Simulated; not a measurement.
**Is this Mg₃Zn₂O₅ stable against decomposition?**

Computed with DFT PBE, scalar-relativistic, plane waves, PAW. Settings: cutoff 420 eV, Γ-centred meshes spaced at most about 0.3 Å⁻¹ (2π included), Gaussian smearing. No spin polarisation.

Energies over the elements count from the elements' standard structures at the same level (O₂ as a molecule), with no fitted energy shifts.

Temperature and zero-point effects are left out.

The competitors are the elements and 18 reference phases of this chemical system (from databases or known types, among them Mg15Zn, Mg2Zn, Mg2Zn11, Mg2ZnO3, Mg3Zn, Mg3ZnO4, Mg5Zn, MgO), relaxed at the same level; some compounds that the Crystallography Open Database lists (Mg21Zn25, Mg4Zn7) aren't among them, so the margin is a lower bound.

The candidate was reached from: Mg and Zn ordered on rock salt sites.

```cif
data_structure
_symmetry_space_group_name_H-M 'Immm'
_symmetry_Int_Tables_number 71
_cell_length_a 3.0357
_cell_length_b 4.2819
_cell_length_c 15.1387
_cell_angle_alpha 90.000
_cell_angle_beta 90.000
_cell_angle_gamma 90.000
_cell_volume 196.78
loop_
_atom_site_label
_atom_site_type_symbol
_atom_site_symmetry_multiplicity
_atom_site_Wyckoff_symbol
_atom_site_fract_x
_atom_site_fract_y
_atom_site_fract_z
_atom_site_occupancy
Mg1 Mg 4 i 0.50000 0.50000 0.90042 1
Mg2 Mg 2 a 0.00000 0.00000 0.00000 1
Zn1 Zn 4 i 0.00000 0.00000 0.80039 1
O1 O 4 j 0.00000 0.50000 0.59747 1
O2 O 4 j 0.00000 0.50000 0.80241 1
O3 O 2 d 0.00000 0.50000 0.00000 1
```

The lowest competing mixture at this composition:

```csv
phase,space group,source,share of atoms,ΔE_f (eV/atom)
MgO,Fm-3m (No. 225),Materials Project,0.6000,-2.685
ZnO,P6_3mc (No. 186),COD,0.4000,-1.424
```

Task: What are the hull's energy here, the candidate's formation energy and its margin?

Result: The hull lies at -2.181 eV/atom, the weighted sum of the last column. The candidate has -2.122 eV/atom, which is at least 59 meV/atom above it (58 meV/atom from unrounded values). The candidate matches no cell in the subsets of the Crystallography Open Database and the Materials Project at hand. Whether it is a true minimum wasn't tested by phonons.
